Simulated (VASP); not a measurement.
Input of a VASP 6.6.1 run:

File INCAR:

```
PREC = Accurate
ENCUT = 900
EDIFF = 1E-6
ISMEAR = -1
SIGMA = 0.05
LREAL = False
LASPH = True
NELM = 100
ALGO = Normal
ISIF = 3
LWAVE = False
LCHARG = False
GGA = PE
IBRION = 2
NSW = 40
EDIFFG = -0.005
```

KPOINTS

```
regular mesh
0
Gamma
  6 6 4
```

POSCAR

```
LiAlH4
1.0
    3.3223000000      0.0000000000      0.0000000000
    0.0000000000      3.3223000000      0.0000000000
    0.0000000000      0.0000000000      5.7748300000
Li Al H
1 1 4
Direct
    0.5000000000      0.5000000000      0.5000000000
    0.0000000000      0.0000000000      0.0000000000
    0.0000000000      0.0000000000      0.6971800000
    0.5000000000      0.0000000000      0.0000000000
    0.0000000000      0.5000000000      0.0000000000
    0.0000000000      0.0000000000      0.3028200000
```

Potentials or basis: VASP PAW PBE potentials, release 64 (Li_sv_GW, Al_GW, H_GW).

Run with:

```sh
$ cat potpaw_PBE.64/Li_sv_GW/POTCAR potpaw_PBE.64/Al_GW/POTCAR potpaw_PBE.64/H_GW/POTCAR > POTCAR
$ mpirun -np 1 vasp_std > vasp.out
```

What does it give for the relaxed cell?

a = 3.321 Å, b = 3.321 Å, c = 5.774 Å, α = 90.00°, β = 90.00°, γ = 90.00°.

Estimate the relaxed volume.

10.62 Å³/atom.

Predict the space group after relaxing (to 0.05 Å).

P4/mmm (No. 123).

Final structure:
```
Li Al H
1.0
     3.32148    0.00000    0.00000
     0.00000    3.32148    0.00000
     0.00000    0.00000    5.77383
Li Al H
1 1 4
Direct
  0.50000 0.50000 0.50000
  0.00000 0.00000 0.00000
  0.00000 0.00000 0.69716
  0.50000 0.00000 0.00000
  0.00000 0.50000 0.00000
  0.00000 0.00000 0.30284
```

Run time: the PBE cell relaxation behind this (6 atoms in its input) took 35 s of wall time on one MPI rank of Intel Xeon Platinum 8488C (Sapphire Rapids). The host was shared with other jobs.
